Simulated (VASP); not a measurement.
# Co₂PtO₄: relaxation of the atoms, by relaxation method

Co₂PtO₄, slab, 7 atoms in the cell. PBE, relaxation of the atoms; PAW potentials O, Co, Pt (PBE set).

| Relaxation method | Ionic steps | Electronic steps | Largest force left (eV/Å) | Time (s) |
|---|---|---|---|---|
| conjugate gradient, POTIM 0.5 | 19 | 293 | 0.0141 | 475 |
| quasi-Newton, POTIM 0.5 | 9 | 162 | 0.0197 | 254 |
| damped dynamics, POTIM 0.2, SMASS 0.4 | 25 | 404 | 0.0171 | 558 |

## Input of the first row

INCAR:
```
SYSTEM = Co2PtO4
  PREC = Normal
  ENCUT = 500
  EDIFF = 1E-6
  ISMEAR = 1
  SIGMA = 0.1
  LREAL = .FALSE.
  LASPH = .TRUE.
  NELM = 100
  ALGO = Normal
  LWAVE = .FALSE.
  LCHARG = .FALSE.
  ISPIN = 2
  MAGMOM = 0 0 0 0 2 2 0
  LMAXMIX = 4
  IBRION = 2
  NSW = 150
  ISIF = 2
  EDIFFG = -0.02
  POTIM = 0.5
  KPAR = 8
```

KPOINTS:
```
k-points
0
Gamma
  9 9 1
```

POSCAR:
```
Co2PtO4
1.0
    2.8245398345      0.0000000000      0.0000000000
   -1.4122699173      2.4461232507      0.0000000000
    0.0000000000      0.0000000000     22.8788124025
O Co Pt
4 2 1
Selective dynamics
Direct
    0.0000000000      0.0000000000      0.3278140000  F F F
    0.6666670000      0.3333330000      0.4125840000  F F F
    0.6617260000      0.3497920000      0.5885200000  T T T
    0.3409500000      0.6674720000      0.6738410000  T T T
    0.3333330000      0.6666670000      0.3701990000  F F F
    0.0152510000      0.0011250000      0.6289150000  T T T
    0.6438450000      0.3260490000      0.5000250000  T T T
```

Commands:
```
cat potpaw_PBE.64/O/POTCAR potpaw_PBE.64/Co/POTCAR potpaw_PBE.64/Pt/POTCAR > POTCAR
mpirun -np 8 vasp_std > vasp.out
```

Changes of the last row against the first:
```
- IBRION = 2
- POTIM = 0.5
+ IBRION = 3
+ POTIM = 0.2
+ SMASS = 0.4
```

VASP 6.6.1 took 475 s on 8 cores (Intel Xeon 6975P-C (Granite Rapids)), a shared host.
